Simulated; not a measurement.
**What a trial cell of NbAl₂ relaxes into**

Theory: DFT PBE, scalar-relativistic, plane waves, PAW. Cutoff 420 eV, Γ-centred k mesh, Gaussian smearing, no spin polarisation in the final step.

The start puts NbAl₂ on the AlB2 structure type (P6/mmm, No. 191), with Nb in place of Al, Al in place of B, at a guessed volume.

```yaml
crystal:
  lattice:
    - [3.58458, 0.00000, 0.00000]
    - [-1.79229, 3.10433, 0.00000]
    - [0.00000, 0.00000, 3.87039]
  atoms:
    - { symbol: Al, position: [0.33333, 0.66667, 0.50000] }
    - { symbol: Al, position: [0.66667, 0.33333, 0.50000] }
    - { symbol: Nb, position: [0.00000, 0.00000, 0.00000] }
```

Cell and atoms relax at zero pressure; the relaxation can't lower the symmetry of the start. After a coarse first stage the cell is made exact in the group found at 0.06 Å.

The zero of energy is the elements' standard structures at the same level; no fitted shifts are applied.

Problem. Which crystal results?

Solution. It keeps P6/mmm (No. 191), but not the shape of the type it started on. Conventional cell: a = 4.485 Å, c = 2.824 Å. Al has 3 Al at 2.59 Å, 2 Al at 2.82 Å and 6 Nb at 2.95 Å; around Nb lie 2 Nb at 2.82 Å and 12 Al at 2.95 Å.

```cif
data_structure
_symmetry_space_group_name_H-M 'P6/mmm'
_symmetry_Int_Tables_number 191
_cell_length_a 4.4846
_cell_length_b 4.4846
_cell_length_c 2.8242
_cell_angle_alpha 90.000
_cell_angle_beta 90.000
_cell_angle_gamma 120.000
_cell_volume 49.19
loop_
_atom_site_label
_atom_site_type_symbol
_atom_site_symmetry_multiplicity
_atom_site_Wyckoff_symbol
_atom_site_fract_x
_atom_site_fract_y
_atom_site_fract_z
_atom_site_occupancy
Al1 Al 2 d 0.33333 0.66667 0.50000 1
Nb1 Nb 1 a 0.00000 0.00000 0.00000 1
```

Problem. What are its volume, energy, density and gap?

Solution. The volume per atom is 16.40 Å³ and the density is 4.96 g/cm³. The energy over the elements is -0.22 eV/atom. The gap on the 12×12×16 mesh is 0 eV (a metal).

The final run used a 12×12×16 mesh on its 3-atom cell and 0.10 eV smearing. For metals, differences of a few meV/atom aren't resolved. Symmetry constrained the relaxation, so the result can be a saddle point.

Cost: 4 runs of about 0.59 core-minutes in all, on Intel Xeon 6975P-C (Granite Rapids) (shared hosts).